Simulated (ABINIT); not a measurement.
# MgSe (Pm-3m) in ABINIT: reference runs

Aim: a first look at MgSe with PBE, on the cell as given.

Everything below comes from runs of ABINIT 10.8.3 (patched build). Logs are shortened: lines on timing, memory, paths and dates and some standing lists are left out, and cuts for length are marked. The log counts tension as positive stress, the text compression.

### Step 1. The crystal as given

The structure is cubic, space group Pm-3m (No. 221). Conventional cell: a = 3.448 Å, b = 3.448 Å, c = 3.448 Å, α = 90.00°, β = 90.00°, γ = 90.00°. Mg (site symmetry m-3m) is surrounded by 8 Se at 2.99 Å. Se (site symmetry m-3m) is surrounded by 8 Mg at 2.99 Å.

The cell was built by a generator and needn't be a form met in nature.

### Step 2. Single point, PBE

The input, run.abi:

```
pp_dirpath "./"
pseudos "Mg.GGA_PBE-JTH.xml, Se.GGA_PBE-JTH.xml"

structure "poscar:POSCAR"
natom 2

ecut 19.0
pawecutdg 38.0
pawxcdev 0

kptopt 1
ngkpt 8 8 8
nshiftk 1
shiftk 0.0 0.0 0.0

ixc 11

nband 12
occopt 3
tsmear 0.05 eV

nstep 100
tolvrs 1.0e-9

iomode 3
prtwf 0
prteig 0
prtebands 0
enunit 2
prtden 1
prtvha 1
prtvclmb 1
prtpot 1
```

The input, POSCAR:

```
MgSe
1.0
    3.4479800000      0.0000000000      0.0000000000
    0.0000000000      3.4479800000      0.0000000000
    0.0000000000      0.0000000000      3.4479800000
Mg Se
1 1
Direct
    0.0000000000      0.0000000000      0.0000000000  Mg
    0.5000000000      0.5000000000      0.5000000000  Se
```

Potentials or basis: JTH PAW PBE v2.0.

Command:

```console
> abinit run.abi > log 2>&1
```

run.abo:

```text
.Version 10.8.3 of ABINIT
 Symmetries : space group Pm -3 m (#221); Bravais cP (primitive cubic)
================================================================================
 Values of the parameters that define the memory need of the present run
     intxc =       0    ionmov =       0      iscf =      17    lmnmax =       8
     lnmax =       4     mgfft =      27  mpssoang =       2    mqgrid =    3001
     natom =       2  nloc_mem =       2    nspden =       1   nspinor =       1
    nsppol =       1      nsym =      48    n1xccc =       1    ntypat =       2
    occopt =       3   xclevel =       2
       mpw =        1110          nfft =       19683          nkpt =          35
 PAW method is used; the additional fine FFT grid is defined by:
   mgfftf=        40    nfftf =     64000
================================================================================
================================================================================

--------------------------------------------------------------------------------
------------- Echo of variables that govern the present computation ------------
--------------------------------------------------------------------------------
 -outvars: echo values of preprocessed input variables --------
            acell      1.0000000000E+00  1.0000000000E+00  1.0000000000E+00 Bohr
              amu      2.43050000E+01  7.89600000E+01
             ecut      1.90000000E+01 Hartree
           enunit           2
              ixc          11
         kptrlatt        8    0    0      0    8    0      0    0    8
          kptrlen      5.21259031E+01
            natom           2
            nband          12
            ngfft          27      27      27
          ngfftdg          40      40      40
             nkpt          35
            nstep         100
             nsym          48
           ntypat           2
           occopt           3
        pawecutdg      3.80000000E+01 Hartree
         pawxcdev           0
        prtebands           0
           prteig           0
           prtpot           1
         prtvclmb           1
           prtvha           1
            prtwf           0
            rprim      6.5157378876E+00  0.0000000000E+00  0.0000000000E+00
                       0.0000000000E+00  6.5157378876E+00  0.0000000000E+00
                       0.0000000000E+00  0.0000000000E+00  6.5157378876E+00
          spgroup         221
           tolvrs      1.00000000E-09
           tsmear      1.83746611E-03 Hartree
            typat      1  2
           useylm           1
           xangst      0.0000000000E+00  0.0000000000E+00  0.0000000000E+00
                       1.7239900000E+00  1.7239900000E+00  1.7239900000E+00
            xcart      0.0000000000E+00  0.0000000000E+00  0.0000000000E+00
                       3.2578689438E+00  3.2578689438E+00  3.2578689438E+00
             xred      0.0000000000E+00  0.0000000000E+00  0.0000000000E+00
                       5.0000000000E-01  5.0000000000E-01  5.0000000000E-01
            znucl       12.00000   34.00000

================================================================================

 chkinp: Checking input parameters for consistency.

================================================================================
== DATASET  1 ==================================================================

--- !DatasetInfo
iteration_state: {dtset: 1, }
dimensions: {natom: 2, nkpt: 35, mband: 12, nsppol: 1, nspinor: 1, nspden: 1, mpw: 1110, }
cutoff_energies: {ecut:  19.0, pawecutdg:  38.0, }
electrons: {nelect:   1.60000000E+01, charge:   0.00000000E+00, occopt:   3.00000000E+00, tsmear:   1.83746611E-03, }
meta: {optdriver: 0, ionmov: 0, optcell: 0, iscf: 17, paral_kgb: 0, }
...

 Exchange-correlation functional for the present dataset will be:
  GGA: Perdew-Burke-Ernzerhof functional - ixc=11
  J.P.Perdew, K.Burke, M.Ernzerhof, PRL 77, 3865 (1996)

 Real(R)+Recip(G) space primitive vectors, cartesian coordinates (Bohr,Bohr^-1):
 R(1)=  6.5157379  0.0000000  0.0000000  G(1)=  0.1534746  0.0000000  0.0000000
 R(2)=  0.0000000  6.5157379  0.0000000  G(2)=  0.0000000  0.1534746  0.0000000
 R(3)=  0.0000000  0.0000000  6.5157379  G(3)=  0.0000000  0.0000000  0.1534746
 Unit cell volume ucvol=  2.7662461E+02 bohr^3
 Angles (23,13,12)=  9.00000000E+01  9.00000000E+01  9.00000000E+01 degrees

 Coarse grid specifications (used for wave-functions):

 getcut: wavevector=  0.0000  0.0000  0.0000  ngfft=  27  27  27
         ecut(hartree)=     19.000   => boxcut(ratio)=   2.03361

 Fine grid specifications (used for densities):

 getcut: wavevector=  0.0000  0.0000  0.0000  ngfft=  40  40  40
[... 52 lines left out ...]

 Cartesian components of stress tensor (hartree/bohr^3)
  sigma(1 1)=  6.59874407E-06  sigma(3 2)=  0.00000000E+00
  sigma(2 2)=  6.59874407E-06  sigma(3 1)=  0.00000000E+00
  sigma(3 3)=  6.59874407E-06  sigma(2 1)=  0.00000000E+00

--- !ResultsGS
iteration_state: {dtset: 1, }
comment   : Summary of ground state results
lattice_vectors:
- [  6.5157379,   0.0000000,   0.0000000, ]
- [  0.0000000,   6.5157379,   0.0000000, ]
- [  0.0000000,   0.0000000,   6.5157379, ]
lattice_lengths: [   6.51574,    6.51574,    6.51574, ]
lattice_angles: [ 90.000,  90.000,  90.000, ] # degrees, (23, 13, 12)
lattice_volume:   2.7662461E+02
convergence: {deltae:  4.889E-12, res2:  2.927E-11, residm:  8.567E-06, diffor: null, }
etotal    :  -7.32029870E+01
entropy   :   0.00000000E+00
fermie    :   1.36500347E-01
cartesian_stress_tensor: # hartree/bohr^3
- [  6.59874407E-06,   0.00000000E+00,   0.00000000E+00, ]
- [  0.00000000E+00,   6.59874407E-06,   0.00000000E+00, ]
- [  0.00000000E+00,   0.00000000E+00,   6.59874407E-06, ]
pressure_GPa:  -1.9414E-01
xred      :
- [  0.0000E+00,   0.0000E+00,   0.0000E+00, Mg]
- [  5.0000E-01,   5.0000E-01,   5.0000E-01, Se]
cartesian_forces: # hartree/bohr
- [ -0.00000000E+00,  -0.00000000E+00,  -0.00000000E+00, ]
- [ -0.00000000E+00,  -0.00000000E+00,  -0.00000000E+00, ]
force_length_stats: {min:   0.00000000E+00, max:   0.00000000E+00, mean:   0.00000000E+00, }
...

 Integrated electronic density in atomic spheres:
 ------------------------------------------------
 Atom  Sphere_radius  Integrated_density
    1        1.90158          8.15027563
    2        2.21132          3.96035960

================================================================================

 ----iterations are completed or convergence reached----

 Mean square residual over all n,k,spin=   25.609E-09; max=  85.674E-07
 reduced coordinates (array xred) for    2 atoms
       0.000000000000      0.000000000000      0.000000000000
       0.500000000000      0.500000000000      0.500000000000
 rms dE/dt=  0.0000E+00; max dE/dt=  0.0000E+00; dE/dt below (all hartree)
    1       0.000000000000      0.000000000000      0.000000000000
    2       0.000000000000      0.000000000000      0.000000000000

 cartesian coordinates (angstrom) at end:
    1      0.00000000000000     0.00000000000000     0.00000000000000
    2      1.72399000000000     1.72399000000000     1.72399000000000

 cartesian forces (hartree/bohr) at end:
    1     -0.00000000000000    -0.00000000000000    -0.00000000000000
    2     -0.00000000000000    -0.00000000000000    -0.00000000000000
 frms,max,avg= 0.0000000E+00 0.0000000E+00   0.000E+00  0.000E+00  0.000E+00 h/b

 cartesian forces (eV/Angstrom) at end:
    1     -0.00000000000000    -0.00000000000000    -0.00000000000000
    2     -0.00000000000000    -0.00000000000000    -0.00000000000000
 frms,max,avg= 0.0000000E+00 0.0000000E+00   0.000E+00  0.000E+00  0.000E+00 e/A
 length scales=  1.000000000000  1.000000000000  1.000000000000 bohr
              =  0.529177210544  0.529177210544  0.529177210544 angstroms
 Fermi (or HOMO) energy (hartree) =   0.13650   Average Vxc (hartree)=  -0.35427
 Eigenvalues (hartree) for nkpt=  35  k points:
 kpt#   1, nband= 12, wtk=  0.00195, kpt=  0.0000  0.0000  0.0000 (reduced coord)
  -2.69149   -1.46952   -1.46952   -1.46952   -0.37671    0.09207    0.09207    0.09207
   0.13284    0.28902    0.28902    0.54604
      occupation numbers for kpt#   1
   2.00000    2.00000    2.00000    2.00000    2.00000    2.00000    2.00000    2.00000
   1.75976    0.00000    0.00000    0.00000
 prteigrs : prtvol=0 or 1, do not print more k-points.

 Fermi (or HOMO) energy (eV) =   3.71436   Average Vxc (eV)=  -9.64014
 Eigenvalues (   eV  ) for nkpt=  35  k points:
 kpt#   1, nband= 12, wtk=  0.00195, kpt=  0.0000  0.0000  0.0000 (reduced coord)
 -73.23908  -39.98776  -39.98776  -39.98776  -10.25074    2.50528    2.50528    2.50528
   3.61480    7.86467    7.86467   14.85837
 prteigrs : prtvol=0 or 1, do not print more k-points.

--- !EnergyTerms
iteration_state     : {dtset: 1, }
comment             : Components of total free energy in Hartree
kinetic             :  6.92395119847749E+00
hartree             :  1.58830997837568E+01
xc                  : -7.54972684798869E+00
Ewald energy        : -3.69954088031733E+01
psp_core            :  2.47524271800335E+00
local_psp           : -4.81372221860779E+01
PAW spherical_terms : -5.80268627282979E+00
internal            : -7.32027504098320E+01
'-kT*entropy'       : -2.38237821102827E-04
total_energy        : -7.32029886476531E+01
total_energy_eV     : -1.99195479845145E+03
...

--- !EnergyTermsDC
iteration_state     : {dtset: 1, }
comment             : '"Double-counting" decomposition of free energy'
band_energy         : -1.47133396496310E+01
Ewald energy        : -3.69954088031733E+01
psp_core            :  2.47524271800335E+00
xc_dc               : -1.82499976942151E+01
PAW spherical_terms : -5.71924532391818E+00
internal            : -7.32027487529342E+01
'-kT*entropy'       : -2.38237821102827E-04
total_energy_dc     : -7.32029869907553E+01
total_energy_dc_eV  : -1.99195475336496E+03
...

--- !EnergyTermsWithPAWCore
iteration_state     : {dtset: 1, }
comment             : 'Components of total free energy, including PAW core contributions'
Total energy        : -2.63047614782976E+03
Total energy DC     : -2.63047614617286E+03
Total energy (eV)   : -7.15789024694357E+04
Total energy DC (eV): -7.15789024243492E+04
...

 Cartesian components of stress tensor (hartree/bohr^3)
  sigma(1 1)=  6.59874407E-06  sigma(3 2)=  0.00000000E+00
  sigma(2 2)=  6.59874407E-06  sigma(3 1)=  0.00000000E+00
  sigma(3 3)=  6.59874407E-06  sigma(2 1)=  0.00000000E+00

-Cartesian components of stress tensor (GPa)         [Pressure= -1.9414E-01 GPa]
- sigma(1 1)=  1.94141753E-01  sigma(3 2)=  0.00000000E+00
- sigma(2 2)=  1.94141753E-01  sigma(3 1)=  0.00000000E+00
- sigma(3 3)=  1.94141753E-01  sigma(2 1)=  0.00000000E+00

== END DATASET(S) ==============================================================
================================================================================

 -outvars: echo values of variables after computation  --------
            acell      1.0000000000E+00  1.0000000000E+00  1.0000000000E+00 Bohr
           etotal     -7.3202986991E+01
            fcart     -0.0000000000E+00 -0.0000000000E+00 -0.0000000000E+00
                      -0.0000000000E+00 -0.0000000000E+00 -0.0000000000E+00
            rprim      6.5157378876E+00  0.0000000000E+00  0.0000000000E+00
                       0.0000000000E+00  6.5157378876E+00  0.0000000000E+00
                       0.0000000000E+00  0.0000000000E+00  6.5157378876E+00
           strten      6.5987440748E-06  6.5987440748E-06  6.5987440748E-06
                       0.0000000000E+00  0.0000000000E+00  0.0000000000E+00
           xangst      0.0000000000E+00  0.0000000000E+00  0.0000000000E+00
                       1.7239900000E+00  1.7239900000E+00  1.7239900000E+00
             xred      0.0000000000E+00  0.0000000000E+00  0.0000000000E+00
                       5.0000000000E-01  5.0000000000E-01  5.0000000000E-01
 Calculation completed.
```

It took 15 s on 1 thread of Arm Neoverse V1, shared host; peak memory 0.1 GiB.

Results:

```yaml
Free_energy: -1991.9548 eV
Pressure: -0.2 GPa
Band_gap_on_the_k_mesh: none (metal or under the smearing width)
Valence_electrons_inside_the_program's_atomic_spheres: Mg 8.15; Se 3.96
```
